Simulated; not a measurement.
## TaW: from a trial structure to a relaxed crystal

Computed with an electronic-structure code, DFT PBE, scalar-relativistic, plane waves, PAW. Cutoff 420 eV, Γ-centred k mesh, Gaussian smearing, no spin polarisation in the final step.

TaW was placed on the CoSn structure type (P6/mmm, No. 191), with Ta in place of Co, W in place of Sn, at a guessed volume.

```
CELL_PARAMETERS angstrom
5.20955 0.00000 0.00000
-2.60477 4.51160 0.00000
0.00000 0.00000 4.20316
ATOMIC_POSITIONS crystal
Ta 0.50000 0.00000 0.00000
Ta 0.50000 0.50000 0.00000
Ta 0.00000 0.50000 0.00000
W 0.00000 0.00000 0.00000
W 0.33333 0.66667 0.50000
W 0.66667 0.33333 0.50000
```

Steps on the 6×6×4 mesh (6 atoms). 5 of 5 steps are shown, and the free energy counts from the last. Trial steps that were taken back and renewals of the plane-wave basis can be among the rows.

```tsv
step	ΔF (meV/atom)	V (Å³/atom)	P (GPa)
1	586.2	16.46	56.75
2	74.4	18.85	15.86
3	7.3	19.98	3.85
4	2.3	20.45	-0.36
5	0.0	20.45	-0.33
```

A final relaxation ran on a 12×12×8 mesh. The relaxed crystal, P6/mmm (No. 191):

```
Ta W
1.0
     5.62748    0.00000    0.00000
    -2.81374    4.87354    0.00000
     0.00000    0.00000    4.46375
Ta W
3 3
Direct
  0.50000 0.00000 0.00000
  0.50000 0.50000 0.00000
  0.00000 0.50000 0.00000
  0.00000 0.00000 0.00000
  0.33333 0.66667 0.50000
  0.66667 0.33333 0.50000
```

```yaml
Volume_per_atom: 20.40 Å³
Density: 14.84 g/cm³
Energy_over_the_elements: 1.11 eV/atom
Gap_on_the_12×12×8_mesh: 0 eV (a metal)
```

Formation energies are uncorrected and refer to the elements' standard structures at the same level.

The final run used a 12×12×8 mesh on its 6-atom cell and 0.10 eV smearing. The k mesh leaves about 4 meV/atom of noise in metals. Spin–orbit coupling is left out.

Symmetry constrained the relaxation, so the result can be a saddle point.

Cost: 3 runs of about 4.1 core-minutes in all, on Intel Xeon Platinum 8259CL (Skylake/Cascade Lake) (shared hosts).